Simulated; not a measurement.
The elements of this relaxed trial crystal are hidden behind letters.

```
lattice vectors (Å)
   3.7764    0.0000    0.0000
  -1.8882    3.2705    0.0000
   0.0000    0.0000   11.7434
fractional positions
X 0.3333 0.6667 0.1394
X 0.6667 0.3333 0.6394
X 0.3333 0.6667 0.3606
X 0.6667 0.3333 0.8606
Z 0.0000 0.0000 0.0000
Z 0.0000 0.0000 0.5000
Z 0.3333 0.6667 0.7500
Z 0.6667 0.3333 0.2500
```

All numbers below come from DFT PBE, scalar-relativistic, plane waves, PAW. Cutoff 420 eV, Γ-centred 12×12×4 mesh (8-atom cell), Gaussian smearing of 0.10 eV, collinear spin.

* Space group: P6_3/mmc (No. 194)
* Conventional cell: a = 3.776 Å, c = 11.743 Å
* Volume per atom: 18.13 Å³
* Density: 8.54 g/cm³
* Energy over the elements: +0.11 eV/atom
* Gap on the 12×12×4 mesh of the 8-atom cell: 0 eV (a metal)
* Net moment per atom: 0.14 μB

Energies are uncorrected and count from the elements' standard states at the same level.

**Question.** X is a d-block element of period 4 and Z is a p-block element of period 5. Which elements are they?

**Answer.** X = Co, Z = Te, so the formula is CoTe. Density times volume gives a mean mass of 8.54 × 18.13/1.6605 = 93.2 u per atom, and this set has 93.3 u. Co is surrounded by 3 Te at 2.54 Å, 1 Co at 2.60 Å and 3 Te at 2.73 Å; around Te on a site of symmetry -3m lie 6 Co at 2.73 Å; Te on a site of symmetry -6m2 is surrounded by 6 Co at 2.54 Å. Other sets within the hints have nearly the same mass, so mass alone doesn't settle it; this one was computed.

Spin–orbit coupling, which can matter for Te, is left out. Another magnetic order may lie lower. A structure relaxed within its symmetry needn't be a true minimum. Another cell of the same search, in P6_3/mmc, lies 139 meV/atom lower, so this cell isn't the stable form at this level.

Cost: 3 of the runs behind this (PBE cell relaxation; inputs of 4 to 8 atoms) took 94 s to 9.3 min of wall time each, on one thread of Intel Xeon Platinum 8223CL (Skylake/Cascade Lake). Launch command: `dft run input.yaml --threads 1 --pin off --max-ram 2560MiB --backend cpu --events-out ev --progress --plain --runs-dir out`. The hosts were shared, so the times are rough. The program was a development build.
